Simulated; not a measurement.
Response of YbS to small distortions

```yaml
crystal:
  lattice:
    - [0.00000, 2.79035, 2.79035]
    - [2.79035, 0.00000, 2.79035]
    - [2.79035, 2.79035, 0.00000]
  atoms:
    - { symbol: Yb, position: [0.00000, 0.00000, 0.00000] }
    - { symbol: S, position: [0.50000, 0.50000, 0.50000] }
```

Atom numbers follow the list: Yb1, S2.

The structure comes from a relaxation in the same program, started in the rocksalt type, and has space group Fm-3m. Whether it is a known phase or the ground state wasn't checked.

Semilocal functionals without a Hubbard term describe localised f shells poorly; where the shell is localised, the real material differs.

No spin–orbit coupling, which matters for the heavy atoms here.

The calculation used an electronic-structure code, DFT, PBE, all-electron PAW with datasets made for the crystal, scalar-relativistic.

Sampling and basis: a Γ-centred 13×13×13 k mesh, Fermi–Dirac smearing of 0.08 eV, cutoff 300 eV (chosen by the program for this cell), no spin polarisation.

The unchanged cell is at 0.06 GPa.

In a metal, stresses and small energies carry noise from the k mesh.

x, y and z are the Cartesian axes of the cell as listed; fractional coordinates follow a strain, and an engineering shear is twice the off-diagonal strain component.

With xy engineering shear strain of +1 %: energy change under 1 meV/atom; stress change (xx, yy, zz, yz, xz, xy) 0.00, 0.00, 0.00, 0.00, 0.00, -0.38 GPa, compression positive.

With z strained by -1.5 % at fixed volume: energy change +4 meV/atom; stress change (xx, yy, zz, yz, xz, xy) -1.09, -1.09, 2.46, 0.00, 0.00, 0.00 GPa, compression positive.

With atom 2 (S) moved by (0.0849, 0.0849, 0.0000) Å: energy change +17 meV/atom; stress change (xx, yy, zz, yz, xz, xy) 0.71, 0.71, -0.05, 0.00, 0.00, -0.16 GPa, compression positive; change of the force on S2 (-0.403, -0.403, 0.000) eV/Å.

(1) What force constant does this one finite step give for S2 along its displacement (all its periodic images move with it)?

Results:

(1) k = −ΔF·u/|u|² = 4.75 eV/Å², so the force pulls the atom back.

Run times: 4 timed runs behind this (inputs of 2 atoms) took 26 s to 2.8 min of wall time each, on one thread of Arm Neoverse V1 (where recorded). Some hosts were shared, so the times are rough. The program was a development build.
